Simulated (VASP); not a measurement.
# NaH2 (Fd-3m) in VASP: notebook

The runs below take NaH2 through single point, relaxation of cell and atoms, with PBE.

Program: VASP 6.6.1. These are calculated values, not measurements. Logs are shortened: lines on timing, memory, paths and dates and some standing lists are left out, and cuts for length are marked.

## (1) The structure

It takes space group Fd-3m (No. 227, cubic). The conventional cell has a = 6.234 Å, b = 6.234 Å, c = 6.234 Å, α = 90.00°, β = 90.00°, γ = 90.00°. Na (site symmetry -43m) is surrounded by 12 H at 2.58 Å and 4 Na at 2.70 Å. H (site symmetry -3m) has 6 H at 2.20 Å as nearest neighbours.

The cell was built by a generator and needn't be a form met in nature.

## (2) Single point, PBE

File INCAR:

```
SYSTEM = NaH2
  ALGO = Normal
  EDIFF = 1E-7
  ENCUT = 520
  GGA = PE
  ISIF = 2
  ISMEAR = 0
  LASPH = .TRUE.
  LCHARG = .FALSE.
  LREAL = .FALSE.
  LWAVE = .FALSE.
  NBANDS = 18
  NELM = 100
  PREC = Accurate
  SIGMA = 0.1
```

File KPOINTS:

```
k-points
0
G
  10 10 10
  0 0 0
```

File POSCAR:

```
NaH2
1.0
    0.0000000000      3.1170515332      3.1170515332
    3.1170515332      0.0000000000      3.1170515332
    3.1170515332      3.1170515332      0.0000000000
Na H
2 4
Direct
    0.0000000000      0.0000000000      0.0000000000
    0.2500000000      0.2500000000      0.2500000000
    0.6250000000      0.6250000000      0.6250000000
    0.1250000000      0.6250000000      0.6250000000
    0.6250000000      0.6250000000      0.1250000000
    0.6250000000      0.1250000000      0.6250000000
```

Potentials or basis: VASP PAW PBE potentials, release 64 (Na_pv, H).

On the command line:

```
$ cat potpaw_PBE.64/Na_pv/POTCAR potpaw_PBE.64/H/POTCAR > POTCAR
$ mpirun -np 1 vasp_std > vasp.out
```

OUTCAR:

```text
SYSTEM = NaH2
   EDIFF = 1E-7
   ENCUT = 520
   GGA = PE
   ISIF = 2
   ISMEAR = 0
   LASPH = .TRUE.
   LREAL = .FALSE.
   NELM = 100
   PREC = Accurate

 ion  position               nearest neighbor table
   1  0.000  0.000  0.000-   2 2.70   2 2.70   2 2.70   2 2.70
   2  0.250  0.250  0.250-   1 2.70   1 2.70   1 2.70   1 2.70
   3  0.625  0.625  0.625-
   4  0.125  0.625  0.625-
   5  0.625  0.625  0.125-
   6  0.625  0.125  0.625-

  LATTYP: Found a face centered cubic cell.
 ALAT       =     6.2341030664

  Lattice vectors:

 A1 = (   0.0000000000,   3.1170515332,   3.1170515332)
 A2 = (   3.1170515332,   0.0000000000,   3.1170515332)
 A3 = (   3.1170515332,   3.1170515332,   0.0000000000)

Analysis of symmetry for initial positions (statically):
=====================================================================
 Subroutine PRICEL returns:
 Original cell was already a primitive cell.

 Routine SETGRP: Setting up the symmetry group for a
 face centered cubic supercell.

 Subroutine GETGRP returns: Found 48 space group operations
 (whereof 24 operations were pure point group operations)
 out of a pool of 48 trial point group operations.

The static configuration has the point symmetry T_d .
 The point group associated with its full space group is O_h .

Analysis of symmetry for dynamics (positions and initial velocities):
=====================================================================
 Subroutine PRICEL returns:
 Original cell was already a primitive cell.

 Routine SETGRP: Setting up the symmetry group for a
 face centered cubic supercell.

 Subroutine GETGRP returns: Found 48 space group operations
 (whereof 24 operations were pure point group operations)
 out of a pool of 48 trial point group operations.

The dynamic configuration has the point symmetry T_d .
 The point group associated with its full space group is O_h .

 Subroutine INISYM returns: Found 48 space group operations
 (whereof 24 operations are pure point group operations),
 and found     1 'primitive' translations

----------------------------------------------------------------------------------------

                                     Primitive cell

  volume of cell :      60.5706

[... 98 lines left out ...]
   EDIFFG = 0.1E-05   stopping-criterion for IOM
   NSW    =      0    number of steps for IOM
   IBRION =     -1    ionic relax: 0-MD 1-quasi-New 2-CG
   NFREE  =      0    steps in history (QN), initial steepest desc. (CG)
   ISIF   =      2    stress and relaxation
   ISYM   =      2    0-nonsym 1-usesym 2-fastsym
   POTIM  = 0.5000    time-step for ionic-motion
   TEBEG  =    0.0;   TEEND  =   0.0 temperature during run
   PSTRESS=    0.0 pullay stress
   NELECT =      18.0000    total number of electrons
   NUPDOWN=      -1.0000    fix difference up-down
   EMIN   =  10.00;   EMAX   =-10.00  energy-range for DOS
   EFERMI =   0.00;   METHOD = LEGACY
   ISMEAR =     0;   SIGMA  =   0.10  broadening in eV -4-tet -1-fermi 0-gaus
   EFERMI_NEDOS =   21; number of points for ismear=-14 and -15
   IALGO  =     38    algorithm
   IMIX   =      4    mixing-type and parameters
     AMIX     =   0.40;   BMIX     =  1.00
     AMIX_MAG =   1.60;   BMIX_MAG =  1.00
  volume/ion in A,a.u.               =      10.10        68.13
  Fermi-wavevector in a.u.,A,eV,Ry     =   1.092475  2.064479 16.238589  1.193503
  Thomas-Fermi vector in A             =   2.228742
   LORBIT       =      0    0 simple, 1 ext, 2 COOP (PROOUT), +10 PAW based schemes
   GGA     = PE    functional components
   LHFCALC =     F    Hartree Fock is set to
   AEXX    =    0.0000 exact exchange contribution
   IVDW    =     0    specifies the selected vdW correction
   LEPSILON=     F    determine dielectric tensor
   LRPA    =     F    only Hartree local field effects (RPA)
 non-spin polarized calculation
 Gauss-broadening in eV      SIGMA  =   0.10
  energy-cutoff  :      520.00
  volume of cell :       60.57
 maximum number of plane-waves:      1660
 NGX is ok and might be reduce to    36
   NGX = 17   NGY = 17   NGZ = 17

 number of electron      18.0000006 magnetization

 Free energy of the ion-electron system (eV)
  ---------------------------------------------------
  ext. energy  EPLUGINS =         0.00000000
  ---------------------------------------------------
  free energy    TOTEN  =       -11.31947303 eV

  energy without entropy =      -11.30427905  energy(sigma->0) =      -11.31187604

 E-fermi :   0.3768     XC(G=0):  -8.5206

 val. band max:        0.3695102207   @ k =   0.4000   0.3000   0.0000
 cond. band min:       0.3850787777   @ k =   0.5000   0.3000   0.1000
 fundamental gap:      0.0155685570
 Fermi energy:         0.3768134601

 k-point     1 :       0.0000    0.0000    0.0000
  band No.  band energies     occupation
      1     -23.6786      2.00000
      2     -23.6786      2.00000
      3     -23.6786      2.00000
      4     -23.5121      2.00000
      5     -23.5121      2.00000
      6     -23.5121      2.00000
[... 481 lines left out ...]
      5     -23.4769      2.00000
      6     -23.4756      2.00000
[... 10 lines left out ...]
     17      12.8818      0.00000
     18      13.7348      0.00000

 [... further k-points ...]

------------------------ aborting loop because EDIFF is reached ----------------------------------------

  FORCE on cell =-STRESS in cart. coord.  units (eV):
  Direction    XX          YY          ZZ          XY          YZ          ZX
  --------------------------------------------------------------------------------------
  -------------------------------------------------------------------------------------
  Total       -0.0263913     -0.0263913     -0.0263913      0.0000000      0.0000000     -0.0000000
  in kB       -0.6980875     -0.6980875     -0.6980875      0.0000000      0.0000000     -0.0000000
  external PRESSURE =      -0.6980875 kB  Pullay stress =       0.0000000 kB

 VOLUME and BASIS-vectors are now :
 -----------------------------------------------------------------------------
  energy-cutoff  :      520.00
  volume of cell :       60.57
      direct lattice vectors                 reciprocal lattice vectors
     0.000000000  3.117051533  3.117051533    -0.160407999  0.160407999  0.160407999
     3.117051533  0.000000000  3.117051533     0.160407999 -0.160407999  0.160407999
     3.117051533  3.117051533  0.000000000     0.160407999  0.160407999 -0.160407999

 POSITION                                       TOTAL-FORCE (eV/Angst)
 -----------------------------------------------------------------------------------
      0.00000      0.00000      0.00000        -0.000000     -0.000000     -0.000000
      1.55853      1.55853      1.55853         0.000000      0.000000      0.000000
      3.89631      3.89631      3.89631        -0.000000      0.000000      0.000000
      3.89631      2.33779      2.33779        -0.000000      0.000000      0.000000
      2.33779      2.33779      3.89631        -0.000000      0.000000      0.000000
      2.33779      3.89631      2.33779        -0.000000      0.000000      0.000000
 -----------------------------------------------------------------------------------
    total drift:                                0.000000     -0.000000      0.000000

  FREE ENERGIE OF THE ION-ELECTRON SYSTEM (eV)
  ---------------------------------------------------
  free  energy   TOTEN  =       -11.3194730273 eV

  energy  without entropy=      -11.3042790489  energy(sigma->0) =      -11.31187604
```

OSZICAR:

```text
N       E                     dE             d eps       ncg     rms          rms(c)
DAV:   1     0.126248838396E+03    0.12625E+03   -0.92230E+03  1692   0.106E+03
DAV:   2    -0.423707959295E+01   -0.13049E+03   -0.12665E+03  1748   0.294E+02
DAV:   3    -0.116542793519E+02   -0.74172E+01   -0.73429E+01  1970   0.727E+01
DAV:   4    -0.117595106307E+02   -0.10523E+00   -0.10515E+00  2078   0.949E+00
DAV:   5    -0.117609377252E+02   -0.14271E-02   -0.14270E-02  2088   0.108E+00    0.239E+00
DAV:   6    -0.114450047330E+02    0.31593E+00   -0.18877E-01  2414   0.311E+00    0.122E+00
DAV:   7    -0.113181807434E+02    0.12682E+00   -0.28602E-01  2522   0.266E+00    0.355E-01
DAV:   8    -0.113198139188E+02   -0.16332E-02   -0.13059E-02  1952   0.130E+00    0.836E-02
DAV:   9    -0.113195132538E+02    0.30067E-03   -0.16289E-03  2432   0.474E-01    0.326E-02
DAV:  10    -0.113194725523E+02    0.40701E-04   -0.14357E-04  2206   0.714E-02    0.345E-03
DAV:  11    -0.113194732981E+02   -0.74575E-06   -0.34321E-06  1962   0.121E-02    0.277E-03
DAV:  12    -0.113194730253E+02    0.27283E-06   -0.38606E-07  1910   0.302E-03    0.223E-04
DAV:  13    -0.113194730273E+02   -0.20750E-08   -0.15402E-08  1028   0.708E-04
   1 F= -.11319473E+02 E0= -.11311876E+02  d E =-.151940E-01
```

Run time: 40 s. Hardware: 1 thread of Intel Xeon Platinum 8488C (Sapphire Rapids), shared host; peak memory 0.2 GiB.

What came out:

```yaml
Free_energy: -11.3195 eV
Pressure: -0.1 GPa
Band_gap_on_the_k_mesh: none (metal or under the smearing width)
```

## (3) Single point, PBE (species swapped into the PrNi2 type (Fd-3m, No. 227))

File INCAR:

```
  PREC = Accurate
  ENCUT = 520
  EDIFF = 1E-7
  ISMEAR = 0
  SIGMA = 0.1
  LREAL = F
  LASPH = T
  NELM = 100
  ALGO = Fast
  ISIF = 2
  LWAVE = F
  LCHARG = T
  GGA = PE
  LELF = T
  LVHAR = T
  NBANDS = 18
```

File KPOINTS:

```
Automatic mesh
0
Gamma
  10 10 10
```

POSCAR is that of step 2.

Potentials or basis: VASP PAW PBE potentials, release 64 (Na_pv, H).

On the command line:

```
$ cat potpaw_PBE.64/Na_pv/POTCAR potpaw_PBE.64/H/POTCAR > POTCAR
$ mpirun -np 1 vasp_std > vasp.out
```

OUTCAR:

```text
PREC = Accurate
   ENCUT = 520
   EDIFF = 1E-7
   ISMEAR = 0
   LREAL = F
   LASPH = T
   NELM = 100
   ISIF = 2
   GGA = PE

 ion  position               nearest neighbor table
   1  0.000  0.000  0.000-   2 2.70   2 2.70   2 2.70   2 2.70
   2  0.250  0.250  0.250-   1 2.70   1 2.70   1 2.70   1 2.70
   3  0.625  0.625  0.625-
   4  0.125  0.625  0.625-
   5  0.625  0.625  0.125-
   6  0.625  0.125  0.625-

  LATTYP: Found a face centered cubic cell.
 ALAT       =     6.2341030664
[... 712 lines left out ...]
  -------------------------------------------------------------------------------------
  Total       -0.0123443     -0.0123443     -0.0123443      0.0000000      0.0000000     -0.0000000
  in kB       -0.3265249     -0.3265249     -0.3265249      0.0000000      0.0000000     -0.0000000
  external PRESSURE =      -0.3265249 kB  Pullay stress =       0.0000000 kB

 VOLUME and BASIS-vectors are now :
 -----------------------------------------------------------------------------
  energy-cutoff  :      520.00
  volume of cell :       60.57
      direct lattice vectors                 reciprocal lattice vectors
     0.000000000  3.117051533  3.117051533    -0.160407999  0.160407999  0.160407999
     3.117051533  0.000000000  3.117051533     0.160407999 -0.160407999  0.160407999
     3.117051533  3.117051533  0.000000000     0.160407999  0.160407999 -0.160407999

 POSITION                                       TOTAL-FORCE (eV/Angst)
 -----------------------------------------------------------------------------------
      0.00000      0.00000      0.00000         0.000000      0.000000      0.000000
      1.55853      1.55853      1.55853        -0.000000     -0.000000     -0.000000
      3.89631      3.89631      3.89631        -0.000000      0.000000     -0.000000
      3.89631      2.33779      2.33779        -0.000000      0.000000     -0.000000
      2.33779      2.33779      3.89631        -0.000000      0.000000     -0.000000
      2.33779      3.89631      2.33779        -0.000000      0.000000     -0.000000
 -----------------------------------------------------------------------------------
    total drift:                                0.000000      0.000000     -0.000000

  FREE ENERGIE OF THE ION-ELECTRON SYSTEM (eV)
  ---------------------------------------------------
  free  energy   TOTEN  =       -11.3194730644 eV

  energy  without entropy=      -11.3042794622  energy(sigma->0) =      -11.31187626
```

It took 63 s on 1 thread of Intel Xeon Platinum 8488C (Sapphire Rapids), shared host; peak memory 0.21 GiB.

Results:

```yaml
Free_energy: -11.3195 eV
Pressure: 0.0 GPa
Band_gap_on_the_k_mesh: none (metal or under the smearing width)
```

Levels at points of the mesh, in eV from the Fermi level:
```
           k point  band 5  band 6  band 7  band 8  band 9  band 10  band 11  band 12  band 13  band 14
(0.00, 0.00, 0.00)  -23.89  -23.89   -6.74    0.78    0.78     0.78     6.81     6.81     6.81     6.96
(0.50, 0.00, 0.00)  -23.87  -23.87   -4.96   -3.02    0.40     0.40     4.40     6.49     6.49     8.31
(0.50, 0.50, 0.00)  -23.85  -23.85   -3.72   -3.72   -0.20    -0.20     3.74     3.74     9.21     9.21
```

## (4) Relaxation of cell and atoms, PBE (species swapped into the PrNi2 type (Fd-3m, No. 227))

File INCAR:

```
PREC = Accurate
ENCUT = 600
EDIFF = 1E-7
ISMEAR = 0
SIGMA = 0.1
LREAL = F
LASPH = T
NELM = 100
ALGO = Normal
ISIF = 3
LWAVE = F
LCHARG = F
GGA = PE
IBRION = 2
NSW = 100
EDIFFG = -0.01
```

File KPOINTS:

```
regular mesh
0
Gamma
  10 10 10
```

POSCAR is that of step 3.

On the command line:

```
$ cat potpaw_PBE.64/Na_pv/POTCAR potpaw_PBE.64/H/POTCAR > POTCAR
$ mpirun -np 1 vasp_std > vasp.out
```

Run time: 33 s. Hardware: 1 thread of Intel Xeon Platinum 8488C (Sapphire Rapids), shared host; peak memory 0.21 GiB.

The run converged. Its results:

```
Free energy             : -11.3201 eV
Pressure after relaxing : 0.0 GPa
Band gap on the k mesh  : none (metal or under the smearing width)
```

Final structure:
```
CELL_PARAMETERS angstrom
0.00000 3.11705 3.11705
3.11705 0.00000 3.11705
3.11705 3.11705 0.00000
ATOMIC_POSITIONS crystal
Na 0.00000 0.00000 0.00000
Na 0.25000 0.25000 0.25000
H 0.62500 0.62500 0.62500
H 0.12500 0.62500 0.62500
H 0.62500 0.62500 0.12500
H 0.62500 0.12500 0.62500
```

Levels at points of the mesh, in eV from the Fermi level:
```csv
k point,band 6,band 7,band 8,band 9,band 10,band 11,band 12,band 13
"(0.00, 0.00, 0.00)",-23.89,-6.74,0.78,0.78,0.78,6.81,6.81,6.81
"(0.50, 0.00, 0.00)",-23.87,-4.96,-3.02,0.40,0.40,4.40,6.49,6.49
"(0.50, 0.50, 0.00)",-23.85,-3.72,-3.72,-0.20,-0.20,3.74,3.74,9.21
```

Caveat: the relaxation stopped at its first step, so nothing moved.

## (5) Overview

```tsv
task	cell	cutoff (eV)	gap on the mesh (eV)	pressure (GPa)
single point	as given	520	none	-0.1
single point	species swapped into the PrNi2 type (Fd-3m, No. 227)	520	none	0.0
relaxation of cell and atoms	relaxed from: species swapped into the PrNi2 type (Fd-3m, No. 227)	600	none	0.0
```

Alike in all rows: level PBE; potentials or basis VASP PAW PBE potentials, release 64 (Na_pv, H); no spin polarisation; k mesh 10 × 10 × 10; smearing gaussian 0.1 eV.

Caveats: the relaxation stopped at its first step, so nothing moved (some runs).

Total energies depend on the potentials used, so only differences within one code and one set of settings carry meaning.
